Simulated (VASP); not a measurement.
# GaSbH2: single point with PBE+D3(BJ)

The system is GaSbH2, a slab with vacuum.

```
Ga Sb H
1.0
     4.26213    0.00000    0.00000
    -2.13106    3.69111    0.00000
     0.00000    0.00000   32.00000
Ga Sb H
1 1 2
Direct
  0.33333 0.66667 0.51359
  0.66667 0.33333 0.48641
  0.33333 0.66667 0.56141
  0.66667 0.33333 0.43328
```

The cell was built by a generator and needn't be a form met in nature.

| Quantity | Value |
| --- | --- |
| Program | VASP 6.6.1 |
| Task | single point |
| Functional | PBE |
| Dispersion | D3(BJ) |
| Potentials or basis | VASP PAW PBE potentials, release 64 (Ga_d, Sb, H) |
| Cutoff | 520 eV |
| k mesh | 9 × 9 × 1 |
| Occupations | gaussian, width 0.02 eV |
| Spin | no spin polarisation |

* Largest force: 0.418 eV/Å
* Band gap on the k mesh: 1.55 eV, direct
* Dispersion energy per atom: -0.098 eV

Forces on the atoms (eV/Å):
```
Ga   0.000  0.000 -0.354
Sb   0.000  0.000  0.147
H    0.000  0.000  0.418
H    0.000  0.000 -0.210
```

Levels at points of the mesh, in eV from the valence-band top:
```csv
k point,band 7,band 8,band 9,band 10,band 11,band 12,band 13,band 14
"(0.00, 0.00, 0.00)",-5.82,-2.51,0.00,0.00,1.55,3.27,4.14,4.14
```

Wall time 5.4 min on 1 thread of AMD EPYC 7R43 64-Core Processor (Zen 3), on a shared host, peak memory 0.57 GiB.

Caveat: spin-orbit coupling is left out, which moves the levels of the heavy elements. Expect the measured gap to be larger: semilocal functionals such as PBE lack the derivative discontinuity.
